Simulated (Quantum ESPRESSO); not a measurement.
Wanted: an ASE script for a Quantum ESPRESSO 7.5 run.

- Task: single point
- Functional: B86bPBE
- Potentials or basis: SSSP 1.3 efficiency PBE
- Cutoff: 1225 eV
- Density cutoff: 8980 eV
- k mesh: 7 × 7 × 7
- Occupations: fermi-dirac, width 0.05 eV
- Spin: no spin polarisation
- Mixing beta: 0.5
- Most SCF iterations: 120
- SCF threshold: 8e-10 Ry

The structure of TlRu3 lies in TlRu3.cif:

```cif
data_TlRu3
_cell_length_a 4.75625556
_cell_length_b 4.75625556
_cell_length_c 4.75625556
_cell_angle_alpha 60.00000000
_cell_angle_beta 60.00000000
_cell_angle_gamma 60.00000000
_space_group_name_H-M_alt 'P1'
_space_group_name_Hall 'P 1'
_space_group_IT_number 1
loop_
_space_group_symop_operation_xyz
'x,y,z'
loop_
_atom_site_label
_atom_site_type_symbol
_atom_site_symmetry_multiplicity
_atom_site_Wyckoff_symbol
_atom_site_fract_x
_atom_site_fract_y
_atom_site_fract_z
_atom_site_occupancy
Tl1 Tl 1 a 0.0000000000 0.0000000000 0.0000000000 1
Ru1 Ru 1 a 0.7500000000 0.7500000000 0.7500000000 1
Ru2 Ru 1 a 0.2500000000 0.2500000000 0.2500000000 1
Ru3 Ru 1 a 0.5000000000 0.5000000000 0.5000000000 1
```

The cell was built by a generator and needn't be a form met in nature.

These files were run (other wordings do the same):

run.py

```python
import numpy as np
from ase.calculators.espresso import Espresso, EspressoProfile
from ase.io import read

atoms = read('TlRu3.cif')

input_data = {
    'control': {'calculation': 'scf', 'prefix': 'pwscf', 'outdir': './tmp', 'tprnfor': True, 'tstress': True, 'disk_io': 'nowf'},
    'system': {'ecutwfc': 90.0, 'ecutrho': 660.0, 'nbnd': 41, 'input_dft': 'b86bpbe', 'occupations': 'smearing', 'smearing': 'fd', 'degauss': 0.00367493},
    'electrons': {'conv_thr': 8e-10, 'electron_maxstep': 120, 'mixing_beta': 0.5, 'startingwfc': 'random'},
}
pseudopotentials = {'Tl': 'Tl_pbe_v1.2.uspp.F.UPF', 'Ru': 'Ru_ONCV_PBE-1.0.oncvpsp.upf'}
profile = EspressoProfile(command='pw.x', pseudo_dir='pseudo')
dft = Espresso(profile=profile, input_data=input_data, pseudopotentials=pseudopotentials, kpts=(7, 7, 7), koffset=(0, 0, 0))
atoms.calc = dft

print(f'energy {atoms.get_potential_energy():.8f} eV')
print('forces (eV/A)')
print(np.round(atoms.get_forces(), 6))
print('stress (eV/A^3, Voigt)')
print(np.round(atoms.get_stress(), 8))
print(f'Fermi level {dft.get_fermi_level():.4f} eV')
```

Potentials or basis: SSSP 1.3 efficiency PBE.

Command:

```console
$ OMP_NUM_THREADS=1 python run.py
```

Results of the run:

```
Pressure               : -21.9 GPa
Band gap on the k mesh : none (metal or under the smearing width)
```

Caveat: the potentials were made for another functional, which shifts forces and pressure; so large a pressure means that the cell lies far from this level's equilibrium, or that cutoff or potentials fall short.

Wall time 3.2 min on 1 thread of AMD EPYC 9R14 (Zen 4), with other jobs on the host, peak memory 0.77 GiB.
